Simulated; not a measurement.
**Polymorphs of SiS₂ (sheets)**

Theory: DFT PBE, scalar-relativistic, plane waves, PAW. Settings: cutoff 420 eV, Γ-centred meshes spaced at most about 0.3 Å⁻¹, and about 0.25 Å⁻¹ or finer for metals (2π included), Gaussian smearing. No spin polarisation.

Energies over the elements count from the elements' standard structures at the same level, with no fitted energy shifts.

These are static total energies at zero pressure. Only the structures computed here compete, so a lower one can exist. Kohn–Sham gaps at this level usually fall short of measured ones. The reference form of S is held partly by dispersion forces, which this level lacks.

Invented guesses were relaxed alike, and ends that match in structure were merged. ΔE counts from the first row. Coordination counts S atoms around Si (those within 1.25 times the shortest such distance or 1.15 times the sum of covalent radii; a plus sign parts nearer from farther groups; the shortest distance is added where it is long for a bond). All are two-dimensional sheets, periodic along a and b, with vacuum along c.

```tsv
#	reached from	layer group	atoms	Å²/atom	coordination	ΔE (meV/atom)	gap on mesh (eV)	checks
1	ZnS2 type	p-4m2 (No. 59)	3	3.8	Si 4	0	1.69	phonons real on a 2×2×1 q mesh, imaginary between its points (to 33i cm⁻¹, which can come from the interpolation)
2	AlSe2 type	p3m1 (No. 69)	3	3.6	Si 1+3	442	0.10	-
3	random sheet	p6/mmm (No. 80)	3	5.7	Si 6 from 2.6 Å	1412	0.00	-
```

The lowest: Layer group p-4m2 (No. 59), a = 3.384 Å, b = 3.384 Å, γ = 90.0°, thickness 2.71 Å between the outermost nuclei. Si at height 1.35 Å has 4 S at 2.17 Å; S at height 2.71 Å has 2 Si at 2.17 Å. Its energy over the elements is −0.583 eV/atom. A negative formation energy is needed for stability but isn't enough: competing phases decide.

```
CELL_PARAMETERS angstrom
3.38404 0.00000 0.00000
0.00000 3.38404 0.00000
0.00000 0.00000 28.80452
ATOMIC_POSITIONS crystal
Si 0.00000 0.00000 0.29509
S 0.00000 0.50000 0.34209
S 0.50000 0.00000 0.24810
```

The second: Layer group p3m1 (No. 69), a = 3.528 Å, b = 3.528 Å, γ = 120.0°, thickness 3.11 Å between the outermost nuclei. Si at height 1.18 Å has 1 S at 1.93 Å; S at height 3.11 Å has 1 Si at 1.93 Å; S at height 0.00 Å has 3 Si at 2.36 Å. Counting S atoms around Si, the first has Si 4 and the second has Si 1+3. Shaken at random and relaxed again, row 1 came back. Cells without such a test can be saddle points. Some types were kept out of the candidates beforehand, so the set may lack a known form.
